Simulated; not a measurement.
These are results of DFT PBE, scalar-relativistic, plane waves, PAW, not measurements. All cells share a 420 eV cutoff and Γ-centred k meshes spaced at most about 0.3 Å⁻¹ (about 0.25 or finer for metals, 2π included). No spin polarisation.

Each guess is relaxed in cell and atoms at zero pressure, on a coarse mesh first where it starts far from rest and then on a converged one. The steps can't lower the symmetry of the start, but it can rise. Energies are static (0 K, no zero-point motion).

Two unrelaxed guesses for Y2Si3O:

A.

```cif
data_structure
_symmetry_space_group_name_H-M 'P6/mmm'
_symmetry_Int_Tables_number 191
_cell_length_a 5.8509
_cell_length_b 5.8509
_cell_length_c 3.1224
_cell_angle_alpha 90.000
_cell_angle_beta 90.000
_cell_angle_gamma 120.000
_cell_volume 92.57
loop_
_atom_site_label
_atom_site_type_symbol
_atom_site_symmetry_multiplicity
_atom_site_Wyckoff_symbol
_atom_site_fract_x
_atom_site_fract_y
_atom_site_fract_z
_atom_site_occupancy
Y1 Y 2 c 0.33333 0.66667 0.00000 1
Si1 Si 3 g 0.50000 0.00000 0.50000 1
O1 O 1 a 0.00000 0.00000 0.00000 1
```

B.

```cif
data_structure
_symmetry_space_group_name_H-M 'P-6m2'
_symmetry_Int_Tables_number 187
_cell_length_a 4.6212
_cell_length_b 4.6212
_cell_length_c 5.9866
_cell_angle_alpha 90.000
_cell_angle_beta 90.000
_cell_angle_gamma 120.000
_cell_volume 110.72
loop_
_atom_site_label
_atom_site_type_symbol
_atom_site_symmetry_multiplicity
_atom_site_Wyckoff_symbol
_atom_site_fract_x
_atom_site_fract_y
_atom_site_fract_z
_atom_site_occupancy
Y1 Y 1 a 0.00000 0.00000 0.00000 1
Y2 Y 1 b 0.00000 0.00000 0.50000 1
Si1 Si 3 k 0.45054 0.54946 0.50000 1
O1 O 1 f 0.66667 0.33333 0.50000 1
```

Problem. Where do they end, and which end is lower?

Solution. A ends lower, by 0.62 eV/atom. A: P6/mmm at 15.4 Å³/atom → P6/mmm at 18.8 Å³/atom; B: P-6m2 at 18.5 Å³/atom → P-6m2 at 29.7 Å³/atom. Counting Si or Y atoms around O (for each partner element, those within 1.25 times its shortest distance or 1.15 times the sum of covalent radii, where it is the nearest in units of that sum or under 1.3), the end of A has O 6 and the end of B has O 3. The end of A holds Si–Si nets (shortest 2.49 Å); in the end of B the shortest Si–Si distance is 2.82 Å, near bonding range too. End of A. Conventional cell: a = 4.981 Å, c = 5.262 Å. Y is surrounded by 3 Y at 2.88 Å, 3 O at 2.88 Å and 6 Si at 3.00 Å; around Si lie 4 Si at 2.49 Å and 4 Y at 3.00 Å; around O lie 6 Y at 2.88 Å. End of B. Conventional cell: a = 5.919 Å, c = 5.871 Å. Around Y on its first site lie 2 Y at 2.94 Å; around Si lie 1 O at 1.79 Å, 2 Si at 2.82 Å and 2 Y at 2.96 Å; O has 3 Si at 1.79 Å and 3 Y at 3.42 Å; 1 more site not described.

Ends held by symmetry can be saddle points. Neither end is the lowest form computed: that has space group C2/m (No. 12) and lies 0.89 eV/atom below the better end. Some candidate types were left out of the draw beforehand, so a known form may be missing.
